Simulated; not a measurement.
# SrTe in the CsCl-type structure

Method: r²SCAN, scalar-relativistic; no spin polarisation; PAW, 500 eV, Γ-centred 8×8×8 mesh, 0.05 eV Gaussian smearing. The datasets are the program's generated set soft_2.

```cif
data_structure
_symmetry_space_group_name_H-M 'Pm-3m'
_symmetry_Int_Tables_number 221
_cell_length_a 4.0775
_cell_length_b 4.0775
_cell_length_c 4.0775
_cell_angle_alpha 90.000
_cell_angle_beta 90.000
_cell_angle_gamma 90.000
_cell_volume 67.79
loop_
_atom_site_label
_atom_site_type_symbol
_atom_site_symmetry_multiplicity
_atom_site_Wyckoff_symbol
_atom_site_fract_x
_atom_site_fract_y
_atom_site_fract_z
_atom_site_occupancy
Sr1 Sr 1 a 0.00000 0.00000 0.00000 1
Te1 Te 1 b 0.50000 0.50000 0.50000 1
```

This is a trial structure: the heavier alkaline earths' oxides and chalcogenides take the rock-salt structure.

The cell above was scaled in volume, its shape and atoms being fixed by the lattice's symmetry. Energies are counted from the cell above.

The cell is relaxed to zero pressure at this level.

```json
{"V (Å³/atom)": "32.540", "ΔE (meV/atom)": "6.94", "P from the stress (GPa)": "1.70"}
{"V (Å³/atom)": "33.218", "ΔE (meV/atom)": "1.67", "P from the stress (GPa)": "0.80"}
{"V (Å³/atom)": "33.896", "ΔE (meV/atom)": "0.00", "P from the stress (GPa)": "0.00"}
{"V (Å³/atom)": "34.574", "ΔE (meV/atom)": "1.56", "P from the stress (GPa)": "-0.73"}
{"V (Å³/atom)": "35.252", "ΔE (meV/atom)": "6.03", "P from the stress (GPa)": "-1.38"}
{"V (Å³/atom)": "36.269", "ΔE (meV/atom)": "17.59", "P from the stress (GPa)": "-2.24"}
```

Problem. Do the energies and the pressures agree? Compare −ΔE/ΔV between neighbouring points (1 meV/Å³ = 0.1602 GPa) with the mean of their pressures.

Solution. 
```tsv
interval (Å³/atom)	−ΔE/ΔV (GPa)	mean P (GPa)
32.54 to 33.22	1.2	1.3
33.22 to 33.90	0.4	0.4
33.90 to 34.57	-0.4	-0.4
34.57 to 35.25	-1.1	-1.1
35.25 to 36.27	-1.8	-1.8
```
They differ by 0.01 GPa at most.

Problem. What do the two routes give for V0, B0 and B0′?

Solution. A third-order Birch–Murnaghan fit of the energies: V0 = 33.90 Å³/atom, B0 = 38 GPa, B0′ = 4.2. A polynomial of P in ln V, with B = −dP/d ln V at P = 0: V0 = 33.90 Å³/atom, B0 = 38 GPa, B0′ = 4.2.

B0·V0 = 38.2 GPa × 33.90 Å³ = 8.08 eV/atom sets the scale: near the minimum ΔE ≈ ½ B0 V0 x², with x = V/V0 − 1, and a pressure of 0.4 GPa squeezes the volume by about 1 %. At the ends of the curve: x = −4.0 % predicts 6.5 meV/atom and the run gives 6.9; x = +7.0 % predicts 19.8 meV/atom and the run gives 17.6. The lopsidedness is anharmonic: atoms resist being pushed together more than being pulled apart.

 Scalar-relativistic only: spin–orbit splittings of the heavy atoms' levels are missing.

Run times: 6 of the runs behind this (r2SCAN single point; inputs of 2 atoms) needed 5.4 to 24 s of wall time each (median 5.7 s), on 2 threads (processor not recorded). Launch command: `dft run input.yaml --threads 2 --pin off --max-ram 2662MiB --backend cpu --events-out ev --progress --plain --runs-dir out`. The program was a development build.
